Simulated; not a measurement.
Prototype screening

Computed with an electronic-structure code, DFT r2SCAN, scalar-relativistic, plane waves, PAW. Settings: cutoff 500 eV, Γ-centred meshes no coarser than 0.19 Å⁻¹ for metals and 0.3 Å⁻¹ for insulators (2π included), Gaussian smearing.

Each formula was placed on the sites of the named type and relaxed at zero pressure without lowering the symmetry. No run is spin-polarised. The smearing is 0.1 eV for metals and 0.01 to 0.02 eV otherwise. Formation energies are uncorrected and refer to the elements' standard structures at the same level.

For metals, differences of a few meV/atom aren't resolved. Spin–orbit coupling is left out.

```csv
formula,started on type,final group,a or a / b (Å),c (Å),V (Å³/atom),E over elements (eV/atom),gap on mesh (eV)
Ca2S,anti-rutile,P4_2/mnm,6.78,3.98,30.5,-1.42,0.00
BiTe,nickel arsenide,P6_3/mmc,4.24,8.55,33.3,0.00,0.00
InSe,caesium chloride,Pm-3m,3.60,3.60,23.3,-0.26,0.00
BiTe,zinc blende,F-43m,7.19,7.19,46.4,?,0.00
```

(1) E over elements (eV/atom) of BiTe on the zinc blende type?

## Answers

(1) 0.24

Cost: 4 runs of about 12 core-minutes in all, on Arm Neoverse V1, Arm Neoverse V2 (shared hosts).